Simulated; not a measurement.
Method: DFT PBE, scalar-relativistic, plane waves, PAW. Several structures of Sn₃Ru were relaxed, and the powder pattern of one of them was computed from 10° to 70° in 2θ (λ = 1.5406 Å; lines under 1 % are left out).

Cu Kα1 powder pattern (kinematic, no thermal factors).
| 2θ (°) | relative intensity |
| --- | --- |
| 18.49 | 10 |
| 20.14 | 1 |
| 31.01 | 100 |
| 35.41 | 20 |
| 35.83 | 35 |
| 36.90 | 60 |
| 37.48 | 7 |
| 38.68 | 37 |
| 38.90 | 21 |
| 40.95 | 17 |
| 41.08 | 33 |
| 42.92 | 16 |
| 43.56 | 35 |
| 47.36 | 8 |
| 47.66 | 3 |
| 47.70 | 2 |
| 49.02 | 2 |
| 55.53 | 5 |
| 57.60 | 6 |
| 57.63 | 18 |
| 58.79 | 4 |
| 59.81 | 11 |
| 61.32 | 10 |
| 61.69 | 10 |
| 61.91 | 10 |
| 62.81 | 10 |
| 63.30 | 5 |
| 64.36 | 19 |
| 65.72 | 8 |
| 66.56 | 4 |
| 67.64 | 1 |

**Question.** Which structure gives it?
A. Space group R-3m (No. 166), trigonal, a = 6.958 Å, c = 6.434 Å. Sn has 4 Sn at 2.94 Å, 2 Ru at 2.94 Å, 2 Ru at 3.48 Å and 4 Sn at 3.48 Å; Ru is surrounded by 6 Sn at 2.94 Å and 6 Sn at 3.48 Å.
B. Space group Cmcm (No. 63), orthorhombic, a = 4.152 Å, b = 9.589 Å, c = 8.809 Å. Around Sn on a site of symmetry m2m lie 3 Ru at 2.85 Å, 2 Sn at 3.23 Å and 8 Sn at 3.43 Å; Sn on a site of symmetry m has 3 Ru at 2.82–2.94 Å, 3 Sn at 2.90–3.04 Å, 1 Sn at 3.23 Å and 5 Sn at 3.43–3.52 Å; Ru has 9 Sn at 2.82–2.94 Å.
C. Space group Pm-3n (No. 223), cubic, a = 5.593 Å. Sn has 2 Sn at 2.80 Å, 4 Ru at 3.13 Å and 8 Sn at 3.42 Å; around Ru lie 12 Sn at 3.13 Å.

**Answer.** B. Its strongest line, at 2θ = 31.01°, has d = λ/(2 sin θ) = 2.882 Å and is the (1 1 2) reflection of the conventional Cmcm cell with a = 4.152 Å, b = 9.589 Å, c = 8.809 Å. The others have their strongest lines at 32.8° (A); 35.9° (C).

The cells needn't be stable.
